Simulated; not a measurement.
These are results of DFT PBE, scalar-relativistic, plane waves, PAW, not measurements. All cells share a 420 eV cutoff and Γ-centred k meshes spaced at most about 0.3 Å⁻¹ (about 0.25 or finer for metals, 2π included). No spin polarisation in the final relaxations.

Temperature and zero-point effects are left out.

Compare these two cells of Sn₂GeO₂, each relaxed at this level.

A.

```xyz
5
Lattice="-1.8451 1.8451 6.4880 1.8451 -1.8451 6.4880 1.8451 1.8451 -6.4880" Properties=species:S:1:pos:R:3 pbc="T T T"
Sn    0.0000    0.0000    4.4762
Sn    0.0000    0.0000    8.4997
Ge    0.0000    0.0000    0.0000
O     0.0000    1.8451    3.2440
O     1.8451    0.0000    3.2440
```

B.

```xyz
5
Lattice="3.8666 0.0000 0.0000 -1.9333 3.3486 0.0000 0.0000 0.0000 6.7612" Properties=species:S:1:pos:R:3 pbc="T T T"
Sn    1.9333    1.1162    1.9636
Sn    0.0000    2.2324    4.7976
Ge    0.0000    0.0000    0.0000
O     1.9333    1.1162    4.1125
O     0.0000    2.2324    2.6487
```

**Question.** Which form is favoured at zero pressure, and by what margin per atom?

**Answer.** A is lower, by 82 meV/atom. A has space group I4/mmm (No. 139), 17.7 Å³/atom and no gap on its mesh; B has space group P-3m1 (No. 164), 17.5 Å³/atom and no gap. The shortest distance is 2.22 Å (Sn–O) in A and 2.15 Å (Sn–O) in B. In A, Sn has 4 O at 2.22 Å and 4 Ge at 3.29 Å; Ge has 8 Sn at 3.29 Å, 4 Ge at 3.69 Å and 8 O at 3.73 Å; O has 4 Sn at 2.22 Å, 4 O at 2.61 Å, 4 O at 3.69 Å and 4 Ge at 3.73 Å. In B, around Sn lie 1 O at 2.15 Å, 3 O at 2.34 Å and 3 Ge at 2.97 Å; Ge has 6 Sn at 2.97 Å; O has 1 Sn at 2.15 Å, 3 Sn at 2.34 Å and 3 O at 2.67 Å. Both come from invented guesses.

Weakly bound directions are ill-defined at this level, which has no dispersion term (I4/mmm), and this can change margins and order among such cells. Cells relaxed within their symmetry can be saddle points.

Of two of the runs behind this (PBE cell relaxation; inputs of 5 atoms), the shorter took 1.8 min of wall time and the longer 5.9 min, on one thread of Arm Neoverse V1. Launch command: `dft run input.yaml --threads 1 --pin off --max-ram 2560MiB --backend cpu --events-out ev --progress --plain --runs-dir out`. The hosts were shared, so the times are rough. The program was a development build.
